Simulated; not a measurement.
Suppose TiAl₂C₂ takes space group P6/mmm (No. 191), with Ti on 1a; Al on 2e; C on 2c.

These are results of DFT PBE, scalar-relativistic, plane waves, PAW, not measurements. Cutoff 420 eV, Γ-centred mesh, Gaussian smearing, no spin polarisation.

The zero of energy is the elements' standard structures at the same level; no fitted shifts are applied.

**Question.** Predict the relaxed structure.

**Answer.**

Space group P6/mmm (No. 191). a = 3.634 Å, b = 3.634 Å, c = 8.141 Å, α = 90.00°, β = 90.00°, γ = 120.00°
| atom | site | symmetry | x | y | z |
| --- | --- | --- | --- | --- | --- |
| Ti | 1a | 6/mmm | 0.0000 | 0.0000 | 0.0000 |
| Al | 2e | 6mm | 0.0000 | 0.0000 | 0.3426 |
| C | 2c | -6m2 | 0.3333 | 0.6667 | 0.0000 |

Around Ti lie 6 C at 2.10 Å and 2 Al at 2.79 Å; Al has 1 Al at 2.56 Å and 1 Ti at 2.79 Å; C is surrounded by 3 C at 2.10 Å and 3 Ti at 2.10 Å. Another local minimum with the same sites may exist.

**Question.** And its energy and gap?

**Answer.** The energy over the elements is +1.58 eV/atom and the gap on the 12×12×6 mesh of the 5-atom cell is 0 eV (a metal). The separate elements lie lower, so it is unstable against them.

The last run used Gaussian smearing of 0.10 eV. The cell is a metal run without spin; a magnetic state may lie lower. The reference form of C is held partly by dispersion forces, which this level lacks. A structure relaxed within its symmetry needn't be a true minimum. Another cell of TiAl2C2 relaxed alike, in P2_1/m, lies 1.73 eV/atom lower, so this cell isn't the stable form at this level.

Wall time of the runs, where recorded: PBE single point (2 runs, 5 atoms), 6 to 14 s each; PBE cell relaxation (3 runs, 5 to 10 atoms), 40 s to 3.8 min each. They ran on one thread of Arm Neoverse V1. Launch command: `dft run input.yaml --threads 1 --pin off --max-ram 2560MiB --backend cpu --events-out ev --progress --plain --runs-dir out`. The times give a sense of scale, and aren't a controlled comparison. The hosts were shared with other jobs. The program was a development build.
